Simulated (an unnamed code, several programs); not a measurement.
MgF2 built on the fluorite prototype, relaxed with PBE in the unnamed code (plane waves, PAW): space group Fm-3m (No. 225), cubic; conventional cell a = 4.999 Å, 10.41 Å³ an atom. Mg has 8 F at 2.16 Å; F has 4 Mg at 2.16 Å. The cell was then scaled with its shape and fractional coordinates held. The structure was generated, not taken from experiment, and needn't be the ground state; spin polarisation is off.

```tsv
V (Å³/atom)	E (meV/atom)
9.783	13.60
10.408	0.00
10.720	2.86
11.032	10.93
```

Q: Pass a cubic E = c₀ + c₁u + c₂u² + c₃u³, with u = V − 10.486 Å³, through these points.

A: c₀ = 0.18, c₁ = +4.657, c₂ = 30.271, c₃ = -5.0002 (meV and Å³).

Q: Where is the minimum, and what bulk modulus follows?

A: dE/du = 0 at u = -0.076, so V₀ = 10.41 Å³. B = V₀ d²E/dV² = 10.41 × (2c₂ + 6c₃u) = 10.41 × 62.807 = 654 meV/Å³, and 1 meV/Å³ is 0.16022 GPa: 105 GPa. A third-order Birch-Murnaghan fit to all five points gives 10.41 Å³ and 104 GPa.

Q: Predict the energy and the pressure at the withheld volume, 10.096 Å³.

A: With u = -0.390: E ≈ 3.26 meV and P = −dE/dV ≈ +3.40 GPa. The run gives 3.26 meV and, from its stress, +3.41 GPa.

Timing: 5 of the runs behind this (PBE single point; inputs of 3 atoms) took 0.42 to 0.46 s of wall time each (median 0.43 s), on 2 threads of Arm Neoverse V2. Launch command: `dft run input.yaml --threads 2 --pin off --max-ram 2764MiB --backend cpu --events-out ev --progress --plain --runs-dir out`. The hosts were shared, and the unnamed code was a development build.
